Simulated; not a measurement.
**Is this ZrTiGe4 structure a true minimum?**

It was reached by relaxing an invented guess, and it needn't be the stable form of this composition.

Level of theory: DFT PBE, scalar-relativistic, plane waves, PAW. Settings: cutoff 420 eV, Γ-centred mesh 10×10×10 on the computed 6-atom cell, Gaussian smearing of 0.10 eV; no spin polarisation.

The cell below (6 atoms, space group Amm2 (No. 38)) is relaxed within its symmetry.

```cif
data_structure
_symmetry_space_group_name_H-M 'P 1'
_symmetry_Int_Tables_number 1
_cell_length_a 3.7660
_cell_length_b 7.6113
_cell_length_c 7.6113
_cell_angle_alpha 28.693
_cell_angle_beta 90.000
_cell_angle_gamma 90.000
_cell_volume 104.75
loop_
_atom_site_label
_atom_site_type_symbol
_atom_site_fract_x
_atom_site_fract_y
_atom_site_fract_z
_atom_site_occupancy
Zr1 Zr 0.50000 0.10566 0.10566 1
Ti1 Ti 0.00000 0.89606 0.89606 1
Ge1 Ge 0.00000 0.25529 0.25529 1
Ge2 Ge 0.50000 0.75484 0.75484 1
Ge3 Ge 0.00000 0.55502 0.55502 1
Ge4 Ge 0.50000 0.43313 0.43313 1
```

For the test a repeat of it with 12 atoms (edges 3.77, 7.53, 7.61 Å) was strained at random (σ = 1.5 % a component), the atoms were moved at random (σ = 0.05 Å), and all was relaxed again on a coarse 6×4×6 mesh (in the run’s order of axes) with 0.20 eV smearing, with no symmetry imposed.

Q: Is the structure stable against such a distortion?

A: It returns, within 1 meV/atom of the unmoved cell on that mesh and with the same symmetry when read at 0.1 Å. No instability shows in this cell; modes of other wave vectors, which need another repeat, aren't tested.

Wall-clock times, where recorded: PBE single point (12 atoms), 34 s; PBE cell relaxation (2 runs, 6 to 12 atoms), 4.2 to 6.5 min each. They ran on 4 threads of AMD EPYC (Zen 3). Launch command: `dft run input.yaml --threads 4 --pin off --max-ram 8192MiB --backend cpu --events-out ev --progress --plain --runs-dir out`. Each time covers all that its run computed. The hosts were shared with other jobs. The program was a development build.
